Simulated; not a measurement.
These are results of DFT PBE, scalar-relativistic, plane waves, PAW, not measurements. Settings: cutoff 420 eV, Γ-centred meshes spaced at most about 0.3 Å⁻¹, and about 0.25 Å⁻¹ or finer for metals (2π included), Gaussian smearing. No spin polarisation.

Temperature and zero-point effects are left out.

Two relaxed structures of CuOs2:

A.

```xyz
6
Lattice="3.7273 0.0000 0.0000 0.0000 3.7273 0.0000 0.0000 0.0000 6.2581" Properties=species:S:1:pos:R:3 pbc="T T T"
Cu    0.0000    1.8637    4.3189
Cu    1.8637    0.0000    1.9392
Os    0.0000    0.0000    0.0000
Os    1.8637    1.8637    0.0000
Os    0.0000    1.8637    1.8639
Os    1.8637    0.0000    4.3942
```

B.

```xyz
3
Lattice="4.3279 0.0000 0.0000 -2.1639 3.7481 0.0000 0.0000 0.0000 2.6472" Properties=species:S:1:pos:R:3 pbc="T T T"
Cu    0.0000    0.0000    0.0000
Os    0.0000    2.4987    1.3236
Os    2.1639    1.2494    1.3236
```

Problem. Which form is favoured at zero pressure, and by what margin per atom?

Solution. B is lower, by 28 meV/atom. A has the Cu2Sb type, space group P4/nmm (No. 129), 14.5 Å³/atom and no gap on its mesh; B has space group P6/mmm (No. 191), 14.3 Å³/atom and no gap. Counting all near atoms (those within 1.25 times the shortest distance at each site; a slash parts the counts of unlike sites), A has Cu 9, Os 9/12 and B has Cu 14, Os 11. Even the lower one lies +0.58 eV/atom against the reference forms of the elements (uncorrected), so neither is stable at this level. Both come from invented guesses.

The k mesh leaves some 4 meV/atom of noise in the energy of each metallic cell. These runs have no spin–orbit coupling, which can matter for Os. Cells relaxed within their symmetry can be saddle points.
